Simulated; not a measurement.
## Structure search for CsSi2

These are results of DFT PBE, scalar-relativistic, plane waves, PAW, not measurements. Settings: cutoff 420 eV, Γ-centred meshes spaced at most about 0.3 Å⁻¹, and about 0.25 Å⁻¹ or finer for metals (2π included), Gaussian smearing. No spin polarisation.

Formation energies are uncorrected and refer to the elements' standard structures at the same level.

These are static total energies at zero pressure. The comparison covers the computed candidates alone.

Invented guesses were relaxed alike, and ends that match in structure were merged. ΔE counts from the first row. Coordination counts Si atoms around Cs (those within 1.25 times the shortest such distance or 1.15 times the sum of covalent radii). The ends were matched against large subsets of the Crystallography Open Database and the Materials Project, so a missing match doesn't prove that a structure is unreported.

```csv
#,reached from,type and space group,atoms,Å³/atom,coordination,ΔE (meV/atom),gap on mesh (eV),in databases
1,random cell,P-6m2 (No. 187),3,52.5,Cs 6,0,0.00,no match
2,"marcasite type (Pnnm), changed on relaxing",Immm (No. 71),3,37.4,Cs 10,186,0.00,no match
3,fluorite type (Fm-3m),"fluorite, Fm-3m (No. 225)",3,35.5,Cs 8,1107,0.00,no match
```

The lowest: Space group P-6m2 (No. 187), hexagonal, a = 6.372 Å, c = 4.479 Å. Cs has 6 Si at 3.85 Å, 2 Cs at 4.48 Å and 6 Si at 4.98 Å; Si has 2 Si at 2.24 Å, 3 Cs at 3.85 Å, 2 Si at 4.48 Å and 3 Cs at 4.98 Å. Its energy over the elements is +0.57 eV/atom. The separate elements lie lower, so it is unstable against them. An observed structure of this formula, if there is one, may be missing.

```cif
data_structure
_symmetry_space_group_name_H-M 'P-6m2'
_symmetry_Int_Tables_number 187
_cell_length_a 6.3716
_cell_length_b 6.3716
_cell_length_c 4.4787
_cell_angle_alpha 90.000
_cell_angle_beta 90.000
_cell_angle_gamma 120.000
_cell_volume 157.46
loop_
_atom_site_label
_atom_site_type_symbol
_atom_site_symmetry_multiplicity
_atom_site_Wyckoff_symbol
_atom_site_fract_x
_atom_site_fract_y
_atom_site_fract_z
_atom_site_occupancy
Cs1 Cs 1 a 0.00000 0.00000 0.00000 1
Si1 Si 2 i 0.66667 0.33333 0.25039 1
```

The second: Space group Immm (No. 71), orthorhombic, a = 3.396 Å, b = 6.858 Å, c = 9.623 Å. Around Cs lie 2 Cs at 3.40 Å, 2 Si at 3.71 Å and 8 Si at 3.98 Å; around Si lie 1 Si at 2.20 Å, 2 Si at 3.40 Å, 1 Cs at 3.71 Å and 4 Cs at 3.98 Å. Counting Si atoms around Cs, the first has Cs 6 and the second has Cs 10. The first holds Si–Si chains (shortest 2.24 Å); the second holds Si–Si pairs (shortest 2.20 Å). Cells relaxed within their symmetry can be saddle points.

```yaml
crystal:
  lattice:
    - [-1.69779, 3.42907, 4.81167]
    - [1.69779, -3.42907, 4.81167]
    - [1.69779, 3.42907, -4.81167]
  atoms:
    - { symbol: Cs, position: [0.00000, 0.00000, 0.00000] }
    - { symbol: Si, position: [0.61430, 0.61430, 0.00000] }
    - { symbol: Si, position: [0.38570, 0.38570, 0.00000] }
```

Some types were kept out of the candidates beforehand, so the set may lack a known form.
